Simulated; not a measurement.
Input and output for ScBi: DFT, PBE, all-electron LAPW, Dirac equation with spin-orbit coupling. This run: spin-orbit coupling on.

The cell comes from a relaxation on PAW files under the same functional, begun from a database entry that needn't be the ground state.

Command: `dft run input.yaml --threads 1 --pin off --max-ram 2048MiB --backend cpu --events-out ev --progress --plain --runs-dir out` It took 4.8 min on 1 thread of Arm Neoverse V1, on a shared host, peak memory 0.77 GiB.

```yaml
crystal:
  lattice:
    - [0.0, 3.0157311075, 3.0157311075]
    - [3.0157311075, 0.0, 3.0157311075]
    - [3.0157311075, 3.0157311075, 0.0]
  atoms:
    - { symbol: Sc, position: [0.5, 0.5, 0.5] }
    - { symbol: Bi, position: [0.0, 0.0, 0.0] }
kpoints:
  mp_grid: { grid: [12, 12, 12] }
  band_path:
    path:
      - [0.0, 0.0, 0.0]
      - [0.5, 0.0, 0.5]
      - [0.625, 0.25, 0.625]
      - [0.375, 0.375, 0.75]
      - [0.0, 0.0, 0.0]
      - [0.5, 0.5, 0.5]
      - [0.5, 0.25, 0.75]
      - [0.5, 0.0, 0.5]
    npoints: 8
scf:
  occupations: { method: fermi_dirac, width: 0.05 }
hamiltonian:
  xc: pbe
  pseudopotentials: { kind: all_electron, lapw: { basis_error: 0.0005 } }
output:
  forces: true
  stress: true
  eigenvalues: true
magnetization:
  noncollinear: true
  spin_orbit: true
```

Output:

```
LAPW: plane waves up to 7.631 Å⁻¹, error target 5.0e-4 eV per atom; Dirac's equation on spinors; Sc in spheres of 1.459 Å, 11 of its electrons in bands; Bi in spheres of 1.557 Å, 37 of its electrons in bands (how accurate: hamiltonian.pseudopotentials.lapw.basis_error, Limitations)
Engine: dft
Pseudopotentials: kind: all_electron
Pseudopotential: Sc, LAPW, valence charge 11, lapw/all_electron/dirac/gaussian/Sc, Dirac's equation, gaussian nucleus
Pseudopotential: Bi, LAPW, valence charge 37, lapw/all_electron/dirac/gaussian/Bi, Dirac's equation, gaussian nucleus
Functional definition: PBE
  parameter kappa = 0.804
  parameter beta = 0.06672455060314922
  exchange = pbe_x(kappa = kappa, mu = beta*pi^2/3)
  correlation = pbe_c(beta = beta)
non-collinear run that drives no moment, with spin-orbit: no starting moment large enough to seed its density (crystal.atoms[].spin), no starting occupations that ask for one, no magnetisation constraint and no magnetic field, so the semilocal B_xc is pinned to zero
Crystal: 2 atoms, lattice volume = 54.854 Å³
Basis set: ecut = 221.874683669453 eV, 411 PW (Γ), exchange–correlation at level 2
Bands: 58, of which v1, the nominal top of the filled ones, is band 48 counted from 1 (47 counted from 0)
Symmetry: 48 space group operations + 48 with time reversal
Magnetic group: BNS 225.117 (UNI 1619), of the structure as read, at distance tolerance 3.8e-5 Å
k-points: 72 of 1728
Non-local potential: Sc, projectors of the file, none
Non-local potential: Bi, projectors of the file, none
Initial density: superposition of atomic densities (chi_scale 0.1, normalization cell, long waves kept (reshape's long-wave potential 0.00 eV rms))
Initial wavefunctions: plane waves of lowest kinetic energy (no species holds an atomic orbital)
Functional: x = pbe(κ = 0.804, μ = 0.2195149727645171), c = pbe(β = 0.06672455060314922)
iter 1 solved again at ethr=7.06e-4 eV; its pass at ethr=1.00e-1 eV (dr2=3.39e-1 eV) is discarded
SCF iter   1: F=—  HF=-607884.465412 eV  |F-HF|=—  |Δ(HF+E_count)|=         —  Δρ=1.79e-2  dr2=3.39e-1  dr2_m=0.00e0 (ungated)  ethr=7.06e-4  |M|=0.00e0 ∫|m|=0.00e0 μB  β_m=0.30  ⟨swp⟩=2.2  Hψ=26125  notcnv=0
preconditioner: auto → Kerker (q_TF=auto, 2.668 Å⁻¹)  [metal: Δε(μ)=0.030 eV  Ē_g=6.654 eV  σ=0.050 eV  W_gap=0.15  n_scr=14 (ndim 8)  ℏωp=14.2 eV  f_vac=0.000  D(μ)=0.50/eV (n_scr^D=0)]
spin=Noncollinear: Kerker preconditioning applied to the charge; magnetization (m_x, m_y, m_z) channels mix plain (no charge-response kernel on spin).
SCF iter   2: F=—  HF=-607884.391459 eV  |F-HF|=—  |Δ(HF+E_count)|=   7.40e-2  Δρ=1.27e-2  dr2=1.64e-1  dr2_m=0.00e0 (ungated)  ethr=7.06e-4  |M|=0.00e0 ∫|m|=0.00e0 μB  β_m=0.42  ⟨swp⟩=2.0  Hψ=13109  notcnv=0
SCF iter   3: F=—  HF=-607884.388082 eV  |F-HF|=—  |Δ(HF+E_count)|=   3.38e-3  Δρ=8.10e-3  dr2=7.27e-2  dr2_m=0.00e0 (ungated)  ethr=3.42e-4  |M|=0.00e0 ∫|m|=0.00e0 μB  β_m=0.67  ⟨swp⟩=2.0  Hψ=12190  notcnv=0
iter 4 solved again at ethr=4.47e-6 eV; its pass at ethr=1.51e-4 eV (dr2=2.15e-3 eV) is discarded
SCF iter   4: F=—  HF=-607884.389456 eV  |F-HF|=—  |Δ(HF+E_count)|=   1.37e-3  Δρ=1.64e-3  dr2=2.15e-3  dr2_m=0.00e0 (ungated)  ethr=4.47e-6  |M|=0.00e0 ∫|m|=0.00e0 μB  β_m=0.75  ⟨swp⟩=2.0  Hψ=20936  notcnv=0
SCF iter   5: F=—  HF=-607884.390589 eV  |F-HF|=—  |Δ(HF+E_count)|=         —  Δρ=1.19e-3  dr2=1.88e-3  dr2_m=0.00e0 (ungated)  ethr=4.47e-6  |M|=0.00e0 ∫|m|=0.00e0 μB  β_m=0.71  ⟨swp⟩=2.6  Hψ=12526  notcnv=0
the basis was enlarged: its passes take 1.5 MiB over the memory plan, 1 of 1 planned eigensolver slots
SCF iter   6: F=—  HF=-607884.389805 eV  |F-HF|=—  |Δ(HF+E_count)|=   7.85e-4  Δρ=4.57e-4  dr2=1.49e-4  dr2_m=0.00e0 (ungated)  ethr=3.92e-6  |M|=0.00e0 ∫|m|=0.00e0 μB  β_m=0.69  ⟨swp⟩=2.0  Hψ=12412  notcnv=0
SCF iter   7: F=—  HF=-607884.389799 eV  |F-HF|=—  |Δ(HF+E_count)|=   5.34e-6  Δρ=2.75e-4  dr2=5.16e-5  dr2_m=0.00e0 (ungated)  ethr=3.11e-7  |M|=0.00e0 ∫|m|=0.00e0 μB  β_m=0.84  ⟨swp⟩=2.0  Hψ=12412  notcnv=0
SCF iter   8: F=—  HF=-607884.389820 eV  |F-HF|=—  |Δ(HF+E_count)|=   2.10e-5  Δρ=3.67e-5  dr2=8.62e-7  dr2_m=0.00e0 (ungated)  ethr=1.07e-7  |M|=0.00e0 ∫|m|=0.00e0 μB  β_m=0.88  ⟨swp⟩=3.0  Hψ=12830  notcnv=0
SCF iter   9: F=—  HF=-607884.389821 eV  |F-HF|=—  |Δ(HF+E_count)|=   3.50e-7  Δρ=1.17e-5  dr2=1.25e-7  dr2_m=0.00e0 (ungated)  ethr=1.80e-9  |M|=0.00e0 ∫|m|=0.00e0 μB  β_m=0.94  ⟨swp⟩=3.0  Hψ=12884  notcnv=0
SCF iter  10: F=-607884.389821 eV  HF=-607884.389821 eV  |F-HF|=4.37e-8  |Δ(HF+E_count)|=   2.79e-9  Δρ=5.25e-6  dr2=3.21e-8  dr2_m=0.00e0 (ungated)  ethr=2.60e-10  |M|=0.00e0 ∫|m|=0.00e0 μB  ⟨swp⟩=2.0  Hψ=12412  notcnv=0
SCF 1 converged in 10 iterations: F = -607884.389821 eV  dr2 = 3.21e-8
NSCF: frozen V_eff on 57 k-points
SCF converged after 10 iterations
Magnetization: |M| = 0.0000 μB,  M = (+0.0000, +0.0000, +0.0000) μB
Absolute magnetization: 0.0000 μB (∫|m|)
  site 0: m = (+0.0000, +0.0000, +0.0000) μB, |m| = 0.0000 μB  (R = 1.46 Å)
  site 1: m = (+0.0000, +0.0000, +0.0000) μB, |m| = 0.0000 μB  (R = 1.56 Å)
Free energy (F): -607884.389821 eV
Harris-Foulkes:  -607884.389821 eV  (|F-HF|=4.37e-8)
Internal energy: -607884.385600 eV  (E = F + TS)
E sigma→0 (E₀):  -607884.387711 eV
Entropy (-TS):   -0.004220 eV (-2.110 meV/atom)
Fermi energy:    13.299500 eV
--- Per-component energies (eV) ---
  E_band       = -2804.847205
  E_kinetic    = 706708.614260
  E_xc         = -11912.889730
  E_electrostatic = -1302680.110130  (all electrons and nuclei)
  E_smearing   = -0.004220  (= −TS)
  E_closure    = 0.000000  (closes the sum)
  E_atoms      = -607874.302091  (free atoms, spherical and without spin; not in F)
  Σ components = -607884.389821   (vs F -607884.389821, Δ=0.00e0)
  Basis errors (estimates in eV, not in F): energy 1.3e-4 per atom: plane waves 1.1e-4 (6.0e-5 summed), levels above the bands 1.0e-26, relativity 5.5e-8, radial functions 1.9e-5, core shells 1.2e-7; eigenvalues (radial functions only) 7.7e-7; not estimated: angular momenta, meshes, grids; target (lapw.basis_error) 5.0e-4; muffin-tin radii Sc 1.459 Å, Bi 1.557 Å
--- Forces (eV/Å), atoms counted from 1 ---
  atom   1  Sc     0.00000000     0.00000000     0.00000000
  atom   2  Bi     0.00000000     0.00000000    -0.00000000
  max |Σ_I F_I| component: 1.62e-25 eV/Å
--- Stress (GPa, compression-positive) ---
       -0.230974       0.000000      -0.000000
        0.000000      -0.230974       0.000000
       -0.000000       0.000000      -0.230974
  P = ⅓ Tr σ = -0.2310 GPa (-2.310 kbar)
--- Band table (eV; the first three rows and the last of 72) ---
  k-point 0: bands = ["-138.7250", "-138.7250", "-136.6835", "-136.6835", "-136.6835", "-136.6835", "-136.6810", "-136.6810", "-131.1945", "-131.1945", "-131.1931", "-131.1931", "-131.1931", "-131.1931", "-131.1908", "-131.1908", "-95.4452", "-95.4452", "-70.8149", "-70.8149", "-70.8149", "-70.8149", "-37.0385", "-37.0385", "-15.9947", "-15.9947", "-15.4865", "-15.4865", "-15.4865", "-15.4865", "-10.4747", "-10.4747", "-10.4747", "-10.4747", "-7.5151", "-7.5151", "-7.5151", "-7.5151", "-7.4802", "-7.4802", "1.6998", "1.6998", "12.5955", "12.5955", "13.8694", "13.8694", "13.8694", "13.8694", "13.9201", "13.9201", "14.2452", "14.2452", "14.2452", "14.2452", "15.1761", "15.1761", "15.1761", "15.1761"]
  k-point 1: bands = ["-138.7250", "-138.7250", "-136.6835", "-136.6835", "-136.6835", "-136.6835", "-136.6810", "-136.6810", "-131.1945", "-131.1945", "-131.1931", "-131.1931", "-131.1931", "-131.1931", "-131.1908", "-131.1908", "-95.4452", "-95.4452", "-70.8149", "-70.8149", "-70.8149", "-70.8149", "-37.0384", "-37.0384", "-15.9958", "-15.9958", "-15.4882", "-15.4882", "-15.4873", "-15.4873", "-10.4737", "-10.4737", "-10.4735", "-10.4735", "-7.5141", "-7.5141", "-7.5131", "-7.5131", "-7.4791", "-7.4791", "1.7644", "1.7644", "12.1852", "12.1852", "13.5690", "13.5690", "13.7233", "13.7233", "13.9795", "13.9795", "14.0254", "14.0254", "14.3003", "14.3003", "15.0553", "15.0553", "15.6415", "15.6415"]
  k-point 2: bands = ["-138.7250", "-138.7250", "-136.6835", "-136.6835", "-136.6835", "-136.6835", "-136.6810", "-136.6810", "-131.1945", "-131.1945", "-131.1931", "-131.1931", "-131.1931", "-131.1931", "-131.1908", "-131.1908", "-95.4452", "-95.4452", "-70.8149", "-70.8149", "-70.8149", "-70.8149", "-37.0381", "-37.0381", "-15.9987", "-15.9987", "-15.4930", "-15.4930", "-15.4896", "-15.4896", "-10.4711", "-10.4711", "-10.4702", "-10.4702", "-7.5114", "-7.5114", "-7.5075", "-7.5075", "-7.4761", "-7.4761", "1.9507", "1.9507", "11.3372", "11.3372", "12.7252", "12.7252", "13.1650", "13.1650", "14.1088", "14.1088", "14.1190", "14.1190", "14.3711", "14.3711", "15.5612", "15.5612", "16.3969", "16.3969"]
  k-point 71: bands = ["-138.7250", "-138.7250", "-136.6835", "-136.6835", "-136.6835", "-136.6835", "-136.6810", "-136.6810", "-131.1945", "-131.1945", "-131.1931", "-131.1931", "-131.1931", "-131.1931", "-131.1908", "-131.1908", "-95.4452", "-95.4452", "-70.8150", "-70.8150", "-70.8150", "-70.8150", "-37.0364", "-37.0364", "-16.0098", "-16.0098", "-15.5048", "-15.5048", "-15.5040", "-15.5040", "-10.4641", "-10.4641", "-10.4614", "-10.4614", "-7.5047", "-7.5047", "-7.4950", "-7.4950", "-7.4592", "-7.4592", "3.1139", "3.1139", "9.6118", "9.6118", "10.6859", "10.6859", "11.1102", "11.1102", "14.6257", "14.6257", "14.7860", "14.7860", "14.9922", "14.9922", "15.0949", "15.0949", "15.3979", "15.3979"]
```

Next run (spin-orbit coupling on, cell and atoms relaxed), as changes to the input before:

```diff
   mp_grid: { grid: [12, 12, 12] }
-  band_path:
-    path:
-      - [0.0, 0.0, 0.0]
-      - [0.5, 0.0, 0.5]
-      - [0.625, 0.25, 0.625]
-      - [0.375, 0.375, 0.75]
-      - [0.0, 0.0, 0.0]
-      - [0.5, 0.5, 0.5]
-      - [0.5, 0.25, 0.75]
-      - [0.5, 0.0, 0.5]
-    npoints: 8
 scf:
   eigenvalues: true
+relax:
+  f_tol: 0.005
+  max_steps: 10
+  cell: {}
 magnetization:
```

Results part of the output:

```
basis re-selected at this cell: Δ(F+E_penalty+E_count) = +2.678e-9 eV, ΔP = +0.000 GPa vs the last step (what re-selecting the basis moved, after the strain that the cell walked since its last selection, with what the two solves' SCF thresholds leave and, on support functions, any second-order correction that the steps lacked; it is no measure of the basis error at this ecutwfc). This SCF's stress stands 8.97e-4 GPa from its target on what of the cell is left free (relax.cell.stress_tol is 5.00e-2 GPa) and its largest allowed force component is 4.71e-28 eV/Å (relax.f_tol is 5.00e-3 eV/Å): within both
SCF converged after 2 iterations
Magnetization: |M| = 0.0000 μB,  M = (+0.0000, +0.0000, +0.0000) μB
Absolute magnetization: 0.0000 μB (∫|m|)
  site 0: m = (+0.0000, +0.0000, +0.0000) μB, |m| = 0.0000 μB  (R = 1.41 Å)
  site 1: m = (+0.0000, +0.0000, +0.0000) μB, |m| = 0.0000 μB  (R = 1.51 Å)
Free energy (F): -607884.389947 eV
Harris-Foulkes:  -607884.389947 eV  (|F-HF|=2.10e-9)
Internal energy: -607884.385737 eV  (E = F + TS)
E sigma→0 (E₀):  -607884.387842 eV
Entropy (-TS):   -0.004210 eV (-2.105 meV/atom)
Fermi energy:    13.364311 eV
[... lines left out ...]
  k-point 1: bands = ["-138.6629", "-138.6629", "-136.6209", "-136.6209", "-136.6209", "-136.6209", "-136.6184", "-136.6184", "-131.1319", "-131.1319", "-131.1305", "-131.1305", "-131.1305", "-131.1305", "-131.1282", "-131.1282", "-95.3832", "-95.3832", "-70.7530", "-70.7530", "-70.7530", "-70.7530", "-36.9616", "-36.9616", "-15.9199", "-15.9199", "-15.4125", "-15.4125", "-15.4115", "-15.4115", "-10.4127", "-10.4127", "-10.4124", "-10.4124", "-7.4534", "-7.4534", "-7.4524", "-7.4524", "-7.4181", "-7.4181", "1.8126", "1.8126", "12.2533", "12.2533", "13.6364", "13.6364", "13.7910", "13.7910", "14.0474", "14.0474", "14.0947", "14.0947", "14.3729", "14.3729", "15.1343", "15.1343", "15.7203", "15.7203"]
  k-point 2: bands = ["-138.6629", "-138.6629", "-136.6209", "-136.6209", "-136.6209", "-136.6209", "-136.6184", "-136.6184", "-131.1319", "-131.1319", "-131.1305", "-131.1305", "-131.1305", "-131.1305", "-131.1282", "-131.1282", "-95.3832", "-95.3832", "-70.7530", "-70.7530", "-70.7530", "-70.7530", "-36.9613", "-36.9613", "-15.9229", "-15.9229", "-15.4173", "-15.4173", "-15.4138", "-15.4138", "-10.4100", "-10.4100", "-10.4090", "-10.4090", "-7.4507", "-7.4507", "-7.4467", "-7.4467", "-7.4150", "-7.4150", "2.0002", "2.0002", "11.4015", "11.4015", "12.7909", "12.7909", "13.2311", "13.2311", "14.1776", "14.1776", "14.1878", "14.1878", "14.4441", "14.4441", "15.6420", "15.6420", "16.4793", "16.4793"]
  k-point 71: bands = ["-138.6629", "-138.6629", "-136.6209", "-136.6209", "-136.6209", "-136.6209", "-136.6184", "-136.6184", "-131.1319", "-131.1319", "-131.1305", "-131.1305", "-131.1305", "-131.1305", "-131.1282", "-131.1282", "-95.3832", "-95.3832", "-70.7531", "-70.7531", "-70.7530", "-70.7530", "-36.9596", "-36.9596", "-15.9343", "-15.9343", "-15.4293", "-15.4293", "-15.4286", "-15.4286", "-10.4029", "-10.4029", "-10.4001", "-10.4001", "-7.4438", "-7.4438", "-7.4339", "-7.4339", "-7.3979", "-7.3979", "3.1723", "3.1723", "9.6670", "9.6670", "10.7418", "10.7418", "11.1696", "11.1696", "14.6975", "14.6975", "14.8585", "14.8585", "15.0695", "15.0695", "15.1701", "15.1701", "15.4787", "15.4787"]
--- Relaxed structure (3 steps of the walk, 3 accepted, 1 SCFs on fresh bases) ---
  F+E_penalty+E_count = -607884.38994667 eV   max|allowed force component| = 4.712e-28 eV/Å   (the final SCF, on the basis selected at the relaxed cell)
  cell:  # Å, volume = 54.6353 Å³
    - [1.353458196237891e-34, 3.0117181377127116, 3.0117181377127116]
    - [3.0117181377127116, -9.394592185651244e-35, 3.0117181377127116]
    - [3.0117181377127116, 3.0117181377127116, 1.1464587074015077e-34]
  atoms:
    - { symbol: Sc, position: [0.5, 0.5, 0.5] }
    - { symbol: Bi, position: [-4.9892802624631604e-37, 2.9104134865423137e-37, 9.562787169108308e-37] }
```
